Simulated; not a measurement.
Single point with r2SCAN, no spin polarisation. Cutoff 500 eV, PAW datasets, 6×6×6 Γ-centred k mesh, fermi-dirac filling (width 0.1 eV).

Computed maps in the lattice plane spanned by a (left to right, 7.19 Å, 22 points from zero) and b (bottom to top, 7.19 Å, 22 points from zero), 60° apart, at height 0.250 along c. The fields are smooth PAW ones with compensation charges, not the true ones near nuclei.

Valence density. Digits on a logarithmic scale: 0 up to 0.03 e/Å³, each further digit a factor of 1.6, 9 from 1.3 e/Å³ up:
```
4444455432100123455444
5554333221122211223334
5665432111245542111234
6888653101357775310135
7999975211468998641125
7997997421369999963124
6894498631258988985213
4699899642147998997412
2478998742125799997521
0246787642002578987520
0023455432000245665420
0001233321000112343211
2221111111122221111112
4443210001234443210123
6676431001346766421124
7898753101357898753235
7999985311358999975335
6994897421247984996434
5897498631136894798544
5689999742024799998654
4568998642002468998654
4455677642000246776554
```

Problem. The cell is RbVCl₃. Which atoms lie within 0.2 Å of this plane, and where (fractions of a and b)?

Solution. Cl at (0.16, 0.16), Cl at (0.69, 0.16), Cl at (0.16, 0.69), Rb at (0.67, 0.67). The whole cell:
```
Cl Rb V
1.0
     3.59251    6.22241    0.00000
    -3.59251    6.22241    0.00000
     0.00000    0.00000    5.99414
Cl Rb V
6 2 2
Cartesian
  0.0000 1.9551 1.4985
  1.8994 7.1999 4.4956
  1.8994 5.2449 1.4985
  0.0000 10.4897 4.4956
  -1.8994 5.2449 1.4985
  -1.8994 7.1999 4.4956
  0.0004 8.2963 1.4985
  0.0004 4.1485 4.4956
  0.0000 0.0000 0.0000
  0.0000 0.0000 2.9971
```

Origin: a known structure type with other elements, at an estimated volume, so it need not be a known compound. Caveats: no spin polarisation, so a magnetic state may lie lower.

Time and hardware: the run behind this (10 atoms in its input) took 2 min on one thread (processor not recorded). The program was a development build.
